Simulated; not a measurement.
**A Si vacancy in β-Si3N4, 41 atoms, charge −4**

Computed with an electronic-structure code, DFT, PBEsol, PAW, plane waves.

Command:

```sh
dft run in.yaml --threads 7 --pin off --max-ram 13300MiB --runs-dir r --events-out ev --progress --plain
```

The input less its lattice and atoms:

```yaml
crystal:
  symmetry: { detect: false }
kpoints:
  mp_grid: { grid: [1, 1, 1], shift: [0.25, 0.25, 0.25] }
hamiltonian:
  xc: pbesol
total_charge: -4
scf:
  occupations: { method: fermi_dirac, width: 0.01 }
relax:
  f_tol: 0.03
  max_steps: 80
  escape_saddle: false
  adjacent_minimum: "off"
output:
  forces: true
  eigenvalues: true
  populations: true
  charged_corrections: { epsilon: 8 }
```

Start:

```xyz
41
Lattice="7.6247 0.0000 0.0000 -3.8124 6.6032 0.0000 0.0000 0.0000 8.7313" Properties=species:S:1:pos:R:3 pbc="T T T"
Si   -1.6274    5.1053    0.7302
Si   -1.6251    5.0748    3.6525
Si   -1.5946    5.1015    6.5192
Si    0.2260    2.7189    0.7346
Si    0.1998    2.6878    6.5666
Si    1.3664    5.4373    0.7075
Si    1.3832    5.4748    3.6129
Si    1.3778    5.4795    6.5645
Si    5.3960    1.5729    2.2000
Si    5.3830    1.5592    5.0936
Si    5.4175    1.5116    8.0275
Si    3.6022    3.9130    2.1611
Si    3.6137    3.9154    5.1185
Si    3.6115    3.9462    8.0109
Si    2.4420    1.1318    2.1894
Si    2.4286    1.1564    5.0453
Si    2.4446    1.1636    7.9910
N    -0.0064    4.4474    0.7001
N    -0.0309    4.4176    3.6037
N     0.0107    4.4262    6.5356
N     3.8360    2.2119    2.2148
N     3.7750    2.2033    5.0726
N     3.8105    2.1755    7.9758
N     2.4141    0.1884    0.7614
N     2.3826    0.1923    3.6429
N     2.4089    0.1939    6.5608
N     6.2533    1.9800    0.7346
N     6.2995    2.0139    3.6431
N     6.2597    1.9925    6.5633
N     2.7648    4.4347    0.7301
N     2.7712    4.4164    3.6508
N     2.7610    4.4454    6.5270
N     1.4067    6.4035    2.2040
N     1.4333    6.3923    5.1355
N     1.4053    6.4378    8.0301
N    -2.4361    4.6411    2.1857
N    -2.4067    4.5987    5.1115
N    -2.4426    4.6124    7.9933
N     1.0473    2.1698    2.1991
N     1.0681    2.1899    5.0954
N     1.0300    2.1861    8.0003
```

Steps:

| step | energy less the first (eV) | largest force component (eV/Å) |
| --- | --- | --- |
| start | 0.000 | 5.280 |
| 1 | -2.722 | 2.879 |
| 2 | -3.701 | 0.605 |
| 3 | -3.810 | 0.052 |
| 4 | -3.812 | 0.029 |

A structure on the way, about -3.70 eV from the start:

```
Si N
1.0
     7.62472    0.00000    0.00000
    -3.81236    6.60320    0.00000
     0.00000    0.00000    8.73130
Si N
17 24
Direct
  0.17381 0.76814 0.08503
  0.18061 0.77522 0.41679
  0.17405 0.76779 0.74870
  0.23489 0.40486 0.08793
  0.23358 0.40403 0.74597
  0.58897 0.82247 0.08405
  0.58074 0.81877 0.41622
  0.58926 0.82290 0.74980
  0.83086 0.23074 0.25648
  0.83011 0.23009 0.57767
  0.82729 0.23195 0.91727
  0.76127 0.58729 0.25089
  0.76168 0.58729 0.58330
  0.76591 0.59253 0.91711
  0.40770 0.18437 0.24739
  0.40756 0.18482 0.58538
  0.40291 0.17719 0.91642
  0.33104 0.66678 0.07769
  0.33502 0.68809 0.41500
  0.33087 0.66639 0.75573
  0.67074 0.33126 0.24387
  0.66967 0.33111 0.58955
  0.66524 0.33178 0.91667
  0.33208 0.02773 0.08169
  0.32818 0.04203 0.41686
  0.33235 0.02732 0.75257
  0.97067 0.30110 0.08286
  0.95431 0.29608 0.41726
  0.97052 0.30169 0.75133
  0.69868 0.66972 0.08211
  0.69924 0.66869 0.41736
  0.69883 0.66992 0.75173
  0.67369 0.96541 0.24761
  0.67301 0.96521 0.58703
  0.67316 0.96862 0.91724
  0.02674 0.70652 0.24895
  0.02722 0.70593 0.58482
  0.02656 0.69807 0.91687
  0.33103 0.34760 0.22995
  0.32982 0.34647 0.60435
  0.29643 0.33073 0.91671
```

End:

```xyz
41
Lattice="7.6247 0.0000 0.0000 -3.8124 6.6032 0.0000 0.0000 0.0000 8.7313" Properties=species:S:1:pos:R:3 pbc="T T T"
Si   -1.5930    5.0575    0.7448
Si   -1.5585    5.0832    3.6402
Si   -1.5918    5.0576    6.5359
Si    0.2372    2.6629    0.7847
Si    0.2378    2.6623    6.4967
Si    1.3578    5.4481    0.7337
Si    1.3224    5.4291    3.6393
Si    1.3585    5.4484    6.5459
Si    5.4563    1.5393    2.2496
Si    5.4565    1.5395    5.0299
Si    5.4138    1.5506    8.0054
Si    3.5631    3.8851    2.1914
Si    3.5642    3.8858    5.0876
Si    3.5858    3.9175    8.0048
Si    2.3838    1.2036    2.1829
Si    2.3850    1.2040    5.0980
Si    2.3841    1.1557    8.0060
N    -0.0083    4.3946    0.6877
N    -0.0334    4.5357    3.6358
N    -0.0071    4.3944    6.5923
N     3.8336    2.1888    2.1524
N     3.8344    2.1895    5.1280
N     3.7911    2.2001    8.0056
N     2.4443    0.1726    0.7150
N     2.3159    0.2500    3.6409
N     2.4449    0.1723    6.5663
N     6.2353    1.9990    0.7254
N     6.2169    1.9302    3.6398
N     6.2349    1.9997    6.5544
N     2.7918    4.4528    0.7107
N     2.8072    4.4652    3.6400
N     2.7925    4.4537    6.5683
N     1.4486    6.3961    2.1494
N     1.4464    6.3960    5.1294
N     1.4124    6.4080    8.0053
N    -2.4805    4.6432    2.1738
N    -2.4791    4.6435    5.1059
N    -2.4491    4.6148    8.0055
N     1.1668    2.2704    2.0468
N     1.1677    2.2696    5.2352
N     0.9701    2.1506    8.0064
```

The calculation finished and met its thresholds.

Time: 11 s of wall time on 7 threads of a Neoverse-V2 processor, on a host shared with other runs; peak host memory 0.83 GiB.

How much energy did the relaxation gain, and which atom moved most?

3.81 eV in 4 steps, from a start with small random displacements; atom 39 (N) moved 0.22 Å, the median atom 0.06 Å (drift of the whole cell removed).

The one k point has no symmetry partners, which can distort the end along one axis.
